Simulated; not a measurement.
Theory: DFT PBE, scalar-relativistic, plane waves, PAW. Settings: cutoff 420 eV, Γ-centred meshes spaced at most about 0.3 Å⁻¹, and about 0.25 Å⁻¹ or finer for metals (2π included), Gaussian smearing. No spin polarisation.

All energies are static (0 K, no zero-point motion).

Two forms of Ga2AsP were relaxed alike.

A.

```xyz
4
Lattice="1.9882 1.1479 6.4981 -1.9882 1.1479 6.4981 0.0000 -2.2957 6.4981" Properties=species:S:1:pos:R:3 pbc="T T T"
Ga    0.0000    0.0000   19.4448
Ga    0.0000    0.0000    9.7985
P     0.0000    0.0000   12.1848
As    0.0000    0.0000    2.4339
```

B.

```xyz
4
Lattice="1.8429 1.0640 6.2456 -1.8429 1.0640 6.2456 0.0000 -2.1280 6.2456" Properties=species:S:1:pos:R:3 pbc="T T T"
Ga    0.0000    0.0000    4.8084
Ga    0.0000    0.0000   13.9284
P     0.0000    0.0000    0.0000
As    0.0000    0.0000    9.3684
```

Problem. Which is lower in energy, and by how much?

Solution. A is lower, by 0.35 eV/atom. A has P and As ordered on zinc blende sites, space group R3m (No. 160), 22.2 Å³/atom and a gap of 0.73 eV on its mesh; B has P and As ordered on rock salt sites, space group R-3m (No. 166), 18.4 Å³/atom and no gap. Counting As or P atoms around Ga (for each partner element, those within 1.25 times its shortest distance or 1.15 times the sum of covalent radii, where it is the nearest in units of that sum or under 1.3), A has Ga 4 and B has Ga 6. The lower one is the more open, so pressure narrows the difference. Origin: A, reached from a Materials Project cell; B, invented.

Kohn–Sham gaps at this level usually fall short of measured ones. Cells relaxed within their symmetry can be saddle points.
